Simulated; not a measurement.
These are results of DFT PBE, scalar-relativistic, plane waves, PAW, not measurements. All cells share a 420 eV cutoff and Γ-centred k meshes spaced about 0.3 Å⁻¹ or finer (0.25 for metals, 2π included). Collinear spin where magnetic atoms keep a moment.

These are static total energies at zero pressure.

Compare these two cells of Ta2MnSb2O, each relaxed at this level.

A. (ferromagnetic moments up to 4.7 μB)

```
Ta Mn Sb O
1.0
     4.10248    0.00000    0.00000
     0.00000    4.10248    0.00000
     0.00000    0.00000    7.85660
Ta Mn Sb O
2 1 2 1
Direct
  0.50000 0.00000 0.50000
  0.00000 0.50000 0.50000
  0.00000 0.00000 0.00000
  0.50000 0.50000 0.77618
  0.50000 0.50000 0.22382
  0.00000 0.00000 0.50000
```

B. (no moments)

```
Ta Mn Sb O
1.0
     4.26673    0.00000    0.00000
     0.00000    4.26673    0.00000
     0.00000    0.00000    6.00690
Ta Mn Sb O
2 1 2 1
Cartesian
  2.1334 0.0000 0.2227
  0.0000 2.1334 0.2227
  0.0000 0.0000 4.5934
  2.1334 0.0000 3.1293
  0.0000 2.1334 3.1293
  0.0000 0.0000 0.5274
```

Question: Which is lower in energy, and by how much?

Answer: B is lower, by 61 meV/atom. A has space group P4/mmm (No. 123), 22.0 Å³/atom and no gap on its mesh; B has space group P4mm (No. 99), 18.2 Å³/atom and no gap. Counting Mn, Sb or Ta atoms around O (for each partner element, those within 1.25 times its shortest distance or 1.15 times the sum of covalent radii, where it is the nearest in units of that sum or under 1.3), A has O 4 and B has O 5. B holds Sb–Sb nets (shortest 3.02 Å); in A the shortest Sb–Sb distance is 3.52 Å. Their magnetic states differ too. The denser one is the lower, and pressure would at first widen the difference. In A, around Ta lie 2 O at 2.05 Å, 4 Ta at 2.90 Å and 4 Sb at 2.99 Å; around Mn lie 8 Sb at 3.39 Å; Sb has 4 Ta at 2.99 Å and 4 Mn at 3.39 Å; O is surrounded by 4 Ta at 2.05 Å. In B, Ta has 2 O at 2.16 Å, 2 Mn at 2.69 Å, 1 Sb at 2.91 Å, 4 Ta at 3.02 Å and 1 Sb at 3.10 Å; around Mn lie 1 O at 1.94 Å, 4 Sb at 2.59 Å and 4 Ta at 2.69 Å; around Sb lie 2 Mn at 2.59 Å, 1 Ta at 2.91 Å, 4 Sb at 3.02 Å, 1 Ta at 3.10 Å and 2 O at 3.36 Å; around O lie 1 Mn at 1.94 Å, 4 Ta at 2.16 Å and 4 Sb at 3.36 Å. Both come from trial cells of a structure search.

Spin–orbit coupling, which can matter for Sb and Ta, is left out. No Hubbard U is applied to the 3d shell of Mn. Another magnetic order may lie lower. Trial moments fell under 0.15 μB along the way in P4mm; another start might hold them. Cells relaxed within their symmetry can be saddle points.

Time and hardware: 3 of the runs behind this (PBE cell relaxation; inputs of 6 atoms) needed 3 to 8.6 min of wall time each, on one thread of Arm Neoverse V2. Launch command: `dft run input.yaml --threads 1 --pin off --max-ram 2560MiB --backend cpu --events-out ev --progress --plain --runs-dir out`. The hosts were shared, so the times are rough. The program was a development build.
